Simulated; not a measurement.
# An added Mg started as a split pair with a P atom in zincblende GaP, 65 atoms, charge +2

All numbers come from an electronic-structure code (PAW, plane waves, no spin–orbit coupling) at the single k point (¼, ¼, ¼) without its symmetry partners. The atoms were relaxed with PBEsol in a fixed cell; other functionals are single points on those atoms unless said otherwise. The valence top and gap of the host come from its small cell on a dense mesh, with the band extrema sought between the mesh points, lined up by the mean potential, PBEsol gap 1.45 eV, HSE06 gap 2.24 eV. The charge correction uses an assumed dielectric constant of 11.1.

Relaxed structure:

```
CELL_PARAMETERS angstrom
10.87698 0.00000 0.00000
0.00000 10.87698 0.00000
0.00000 0.00000 10.87698
ATOMIC_POSITIONS crystal
Ga 0.99967 0.99945 0.99908
Ga 0.00482 0.00460 0.49207
Ga 0.00483 0.49246 0.00420
Ga 0.99891 0.49759 0.49722
Ga 0.49268 0.00461 0.00420
Ga 0.49781 0.99869 0.49722
Ga 0.49780 0.49758 0.99832
Ga 0.49175 0.49152 0.49115
Ga 0.24862 0.24840 0.99847
Ga 0.24823 0.24801 0.49698
Ga 0.24885 0.74838 0.99857
Ga 0.24833 0.74799 0.49715
Ga 0.74860 0.24863 0.99857
Ga 0.74821 0.24811 0.49715
Ga 0.74889 0.74867 0.00885
Ga 0.74833 0.74811 0.48725
Ga 0.24862 0.99886 0.24800
Ga 0.24884 0.99895 0.74801
Ga 0.24823 0.49735 0.24764
Ga 0.24834 0.49755 0.74761
Ga 0.74860 0.99895 0.24823
Ga 0.74889 0.00925 0.74830
Ga 0.74821 0.49754 0.24772
Ga 0.74830 0.48766 0.74770
Ga 0.99908 0.24840 0.24800
Ga 0.99917 0.24862 0.74801
Ga 0.99917 0.74838 0.24823
Ga 0.00948 0.74867 0.74830
Ga 0.49757 0.24801 0.24764
Ga 0.49776 0.24812 0.74761
Ga 0.49776 0.74799 0.24772
Ga 0.48787 0.74808 0.74770
P 0.12401 0.12379 0.12340
P 0.12440 0.12418 0.62396
P 0.12441 0.62433 0.12380
P 0.12489 0.62148 0.62109
P 0.62455 0.12419 0.12380
P 0.62170 0.12467 0.62109
P 0.62169 0.62147 0.12427
P 0.61841 0.61819 0.61778
P 0.37326 0.37305 0.12286
P 0.37215 0.37193 0.62333
P 0.37266 0.87268 0.12373
P 0.37146 0.87461 0.62098
P 0.87290 0.37244 0.12373
P 0.87483 0.37124 0.62098
P 0.87556 0.87534 0.12484
P 0.87741 0.87719 0.61862
P 0.37327 0.12323 0.37268
P 0.37265 0.12412 0.87229
P 0.37214 0.62370 0.37154
P 0.37147 0.62136 0.87423
P 0.87290 0.12412 0.37203
P 0.87557 0.12523 0.87498
P 0.87483 0.62136 0.37085
P 0.87740 0.61899 0.87680
P 0.12344 0.37305 0.37268
P 0.12434 0.37243 0.87229
P 0.12434 0.87268 0.37203
P 0.12545 0.87535 0.87498
P 0.62393 0.37192 0.37154
P 0.62158 0.37125 0.87423
P 0.62158 0.87461 0.37085
P 0.61920 0.87718 0.87680
Mg 0.74830 0.74809 0.74770
```

Chemical potentials μ are those of reference phases of the elements at zero temperature by the same functional (the usual solids, diamond for C, grey Sn, and the molecules H2, N2, O2, F2, Cl2, Br2 and S8).

```
functional  E(defect) − E(host) − Σ nμ + q·E_VBM (eV)  monopole (eV)  alignment (eV)  formation energy at E_F = VBM (eV)  moment (μB)             wall time, shared host
    PBEsol                                      -0.46           0.68            0.07                                0.29  0 (no spin)  10 s on NVIDIA GB200 (relaxation)
```

Problem. Estimate the formation energy and moment that HSE06 gives on these atoms.

Solution. -0.31 eV at E_F = VBM (-1.08 eV before the monopole term 0.68 eV and the alignment 0.09 eV), moment 0 (no spin).

Problem. How does the monopole term follow by hand for this cubic cell?

Solution. q²·α·e²/(4πε₀)/(2εL) with the Madelung constant α = 2.837 and e²/4πε₀ = 14.40 eV·Å: 4 × 2.837 × 14.40 / (2 × 11.1 × 10.877) = 0.68 eV.

HSE06 one-electron levels near the gap (the ten most localised at most), from the host's valence top, not corrected for the charge's images:

| level (eV) | spin | filling | atoms sharing it | element of the atom with most weight |
| --- | --- | --- | --- | --- |
| -0.18 | both | 2.00 | 51.5 | spread |
| -0.18 | both | 2.00 | 51.5 | spread |
| 2.49 | both | 0.00 | 41.1 | spread |

All elements are taken at their own reference at once; growth conditions shift these energies, within the limits that competing phases set.

One k point and a cell of this size can leave errors of several tenths of an eV in such numbers.
